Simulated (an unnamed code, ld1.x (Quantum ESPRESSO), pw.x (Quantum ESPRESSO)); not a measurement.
# scandium: does the TM potential hold in the solid?

* Element: Sc (Z = 21)
* Generator: ld1.x (Quantum ESPRESSO) 7.5
* Type: norm-conserving Troullier–Martins (Kleinman–Bylander form)
* Functional: PBE
* Relativity: scalar-relativistic
* Frozen core: [Ar]
* Valence charge: 3
* Reference configuration: 3d1 4s1 4p0 (charge +1)
* Partial waves: 4s (bound): rc 2.85 bohr; 3d (bound): rc 1.75 bohr; 4f channel at -0.05 Ry: rc 3.25 bohr; 4p (bound, empty): rc 3.15 bohr
* Local potential: the p channel
* Core correction: none

Crystal test: bcc Sc in pw.x 7.5, no spin, 13³ k-points, Fermi–Dirac smearing 0.01 Ry, cutoffs 85/340 Ry. The lattice is a test structure that the element need not adopt, and mesh and smearing are coarse.

pw.x input:

```
&control
  calculation='scf', prefix='x', pseudo_dir='./', outdir='./tmp', tstress=.true., disk_io='low'
/
&system
  ibrav=0, nat=1, ntyp=1, ecutwfc=85, ecutrho=340, nbnd=8,
  occupations='smearing', smearing='fd', degauss=0.01
/
&electrons
  conv_thr=1e-09, mixing_beta=0.4, electron_maxstep=70
/
ATOMIC_SPECIES
Sc 1.0 Sc.UPF
CELL_PARAMETERS angstrom
  -1.84233498 1.84233498 1.84233498
  1.84233498 -1.84233498 1.84233498
  1.84233498 1.84233498 -1.84233498
ATOMIC_POSITIONS crystal
Sc 0.0000 0.0000 0.0000
K_POINTS automatic
13 13 13 0 0 0
```

```bash
pw.x < Sc.scf.in > Sc.scf.out
```

Question: How does the run end?

Answer: It converges; the pressure is 4.26 GPa against 0.01 GPa from all-electron LAPW. The largest radius (3.25 bohr) exceeds half the bond length (3.01 bohr), so the spheres overlap, which is one possible source of error among others. This is a poor potential for the solid. Note: ghost state, extra bound levels that the all-electron valence spectrum of the same l lacks: s at -3.4 eV. A true bound ghost makes a file unfit for plane-wave use. The logarithmic derivative shows an extra or strongly shifted pseudo pole above the reference energy (s near 0.69 Ry). The log shows:

```
     charge density cutoff     =     340.0000  Ry
     scf convergence threshold =      1.0E-09
     Exchange-correlation= PBE
     number of k points=    84  Fermi-Dirac smearing, width (Ry)=  0.0100
     iteration #  1     ecut=    85.00 Ry     beta= 0.40
     total energy              =      -3.49640905 Ry
     estimated scf accuracy    <       0.16257888 Ry
     iteration #  2     ecut=    85.00 Ry     beta= 0.40
     total energy              =      -3.49231423 Ry
     estimated scf accuracy    <       0.02773750 Ry
     iteration #  3     ecut=    85.00 Ry     beta= 0.40
     total energy              =      -3.49602655 Ry
     estimated scf accuracy    <       0.00082021 Ry
     iteration #  4     ecut=    85.00 Ry     beta= 0.40
     negative rho (up, down):  8.257E-07 0.000E+00
     total energy              =      -3.49130047 Ry
     estimated scf accuracy    <       0.00248130 Ry
     [... 13 iterations left out ...]
     iteration # 18     ecut=    85.00 Ry     beta= 0.40
     total energy              =      -3.50612381 Ry
     estimated scf accuracy    <       0.00000005 Ry
     iteration # 19     ecut=    85.00 Ry     beta= 0.40
     total energy              =      -3.50612394 Ry
     estimated scf accuracy    <       0.00000005 Ry
     iteration # 20     ecut=    85.00 Ry     beta= 0.40
     total energy              =      -3.50612399 Ry
     estimated scf accuracy    <          1.1E-09 Ry
     iteration # 21     ecut=    85.00 Ry     beta= 0.40
     the Fermi energy is     5.2889 ev
!    total energy              =      -3.50612400 Ry
     estimated scf accuracy    <          6.2E-10 Ry
     smearing contrib. (-TS)   =      -0.00634069 Ry
     The total energy is F=E-TS. E is the sum of the following terms:
     one-electron contribution =       2.65127173 Ry
     hartree contribution      =       0.05444987 Ry
     xc contribution           =      -1.50163865 Ry
     ewald contribution        =      -4.70386625 Ry
     convergence has been achieved in  21 iterations
          total   stress  (Ry/bohr**3)                   (kbar)     P=       42.65
```

Run time: one of the runs behind this took 1.6 s (wall time) on one thread of Arm Neoverse V1. The machine was shared with other jobs.
